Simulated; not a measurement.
Computed with an electronic-structure code, DFT PBE, scalar-relativistic, plane waves, PAW. All cells share a 420 eV cutoff and Γ-centred k meshes spaced about 0.3 Å⁻¹ or finer (0.25 for metals, 2π included). No spin polarisation.

A search over trial structures of PC gave this relaxed cell.

```
P C
1.0
     2.90391    0.00000    0.00000
    -1.45195    2.51486    0.00000
     0.00000    0.00000    8.19315
P C
2 2
Direct
  0.66667 0.33333 0.80088
  0.33333 0.66667 0.19912
  0.00000 0.00000 0.09301
  0.00000 0.00000 0.90699
```

Question: Is this structure dynamically stable?

Answer: As far as tested, yes. The phonons on a 3×3×1 q mesh of the computed 4-atom cell show no imaginary mode. After random moves of the atoms it relaxes back. The optical modes at Γ run from 220 to 1084 cm⁻¹ without the long-range field that lifts LO modes in polar insulators. P has 3 C at 1.89 Å; around C lie 1 C at 1.52 Å and 3 P at 1.89 Å.

Weakly bound directions are ill-defined at this level, which has no dispersion term.

Wall-clock times, where recorded: PBE cell relaxation (4 atoms), 4.5 s on one thread; PBE phonon run, 67 s on 3 threads. They ran on Intel Xeon 6975P-C (Granite Rapids). The times give a sense of scale, and aren't a controlled comparison. The hosts were shared, so the times are rough. The program was a development build.
